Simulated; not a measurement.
The guess for In2S was made by a generator: random cell by space group and Wyckoff sites (R3m, No. 160). The dimensions are guesses.

```xyz
3
Lattice="2.1309 1.2303 4.8830 -2.1309 1.2303 4.8830 0.0000 -2.4606 4.8830" Properties=species:S:1:pos:R:3 pbc="T T T"
In    0.0000    0.0000    3.7808
In    0.0000    0.0000    8.0349
S     0.0000    0.0000   14.1346
```

These are results of DFT PBE, scalar-relativistic, plane waves, PAW, not measurements. Cutoff 420 eV, Gaussian smearing, Γ-centred meshes. Cell and atoms relax first on a coarse mesh, the cell is then made exact in the group found at 0.06 to 0.08 Å, and last on a converged mesh; the steps can't lower the symmetry of their start. No spin polarisation.

A guess keeps its type if space group and coordination stay and the shape of the cell changes little (axis ratios within about 15 %, angles within 6°); the volume may change.

Problem. Does it keep its structure type, or change into something else?

Solution. It doesn't keep its type. The symmetry stays R3m (No. 160). The end has the anti-3R molybdenite type. The volume per atom grows by 9.2 %, from 25.6 to 28.0 Å³. The shortest distance goes from 2.53 Å (In–S) to 2.84 Å (In–S). The ratio c/a of the conventional cell changes by a factor of 1.41. Counting neighbours within 15 % of an atom's shortest distance, the start has In 6, S 6 and the end In 3, S 6. In detail, at the end around In on its first site lie 3 S at 2.92 Å; In on its second site has 3 S at 2.84 Å; around S lie 6 In at 2.84–2.92 Å.

```cif
data_structure
_symmetry_space_group_name_H-M 'R3m:H'
_symmetry_Int_Tables_number 160
_cell_length_a 3.9126
_cell_length_b 3.9126
_cell_length_c 18.9767
_cell_angle_alpha 90.000
_cell_angle_beta 90.000
_cell_angle_gamma 120.000
_cell_volume 251.58
loop_
_atom_site_label
_atom_site_type_symbol
_atom_site_symmetry_multiplicity
_atom_site_Wyckoff_symbol
_atom_site_fract_x
_atom_site_fract_y
_atom_site_fract_z
_atom_site_occupancy
In1 In 3 a 0.66667 0.33333 0.06018 1
In2 In 3 a 0.33333 0.66667 0.20556 1
S1 S 3 a 0.66667 0.33333 0.29614 1
```

The last run used a 12×12×12 mesh for its 3-atom cell and Gaussian smearing of 0.10 eV. Symmetry constrained the relaxation, so the result can be a saddle point. Another cell of the same search, in P-3m1, lies 28 meV/atom lower, so this cell isn't the stable form at this level.

Time and hardware: 3 of the runs behind this (PBE cell relaxation; inputs of 3 atoms) took 34 s to 3.4 min of wall time each, on one thread of Intel Xeon Platinum 8259CL (Skylake/Cascade Lake). Launch command: `dft run input.yaml --threads 1 --pin off --max-ram 2560MiB --backend cpu --events-out ev --progress --plain --runs-dir out`. The hosts were shared, so the times are rough. The program was a development build.
